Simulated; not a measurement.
This trial cell of MgCd3Se4 was written down by chemical analogy (I-42m, No. 121). Its size is a guess.

```
Mg Cd Se
1.0
    -3.01500    3.01500    6.03000
     3.01500   -3.01500    6.03000
     3.01500    3.01500   -6.03000
Mg Cd Se
1 3 4
Direct
  0.00000 0.00000 0.00000
  0.25000 0.75000 0.50000
  0.75000 0.25000 0.50000
  0.50000 0.50000 0.00000
  0.87500 0.37500 0.00000
  0.37500 0.87500 0.00000
  0.12500 0.12500 0.50000
  0.62500 0.62500 0.50000
```

Method: DFT PBE, scalar-relativistic, plane waves, PAW. Cutoff 420 eV, Gaussian smearing, Γ-centred meshes. Cell and atoms relax first on a coarse mesh, the cell is then made exact in the group found at 0.06 to 0.08 Å, and last on a converged mesh; the steps can't lower the symmetry of their start. No spin polarisation.

A guess keeps its type if space group and coordination stay and the shape of the cell changes little (axis ratios within about 15 %, angles within 6°); the volume may change.

Question: Does this structure survive the relaxation?

Answer: It keeps its type. The symmetry stays I-42m (No. 121). The volume per atom grows by 5.8 %, from 27.4 to 29.0 Å³. The shortest distance goes from 2.61 Å (Cd–Se and Mg–Se) to 2.60 Å (Mg–Se). The ratio c/a of the conventional cell changes by a factor of 1.00. Counting neighbours within 15 % of an atom's shortest distance, the start has Cd 4, Mg 4, Se 4 and the end Cd 4, Mg 4, Se 4.

The last run used a 6×6×6 mesh for its 8-atom cell and Gaussian smearing of 0.02 eV. A later test with randomly moved atoms came back to the same energy, though modes that don't fit the test's cell weren't probed.

Of two of the runs behind this (PBE cell relaxation; inputs of 8 atoms), the shorter took 58 s of wall time and the longer 4.3 min, on one thread of Arm Neoverse V1. Launch command: `dft run input.yaml --threads 1 --pin off --max-ram 2560MiB --backend cpu --events-out ev --progress --plain --runs-dir out`. The hosts were shared with other jobs. The program was a development build.
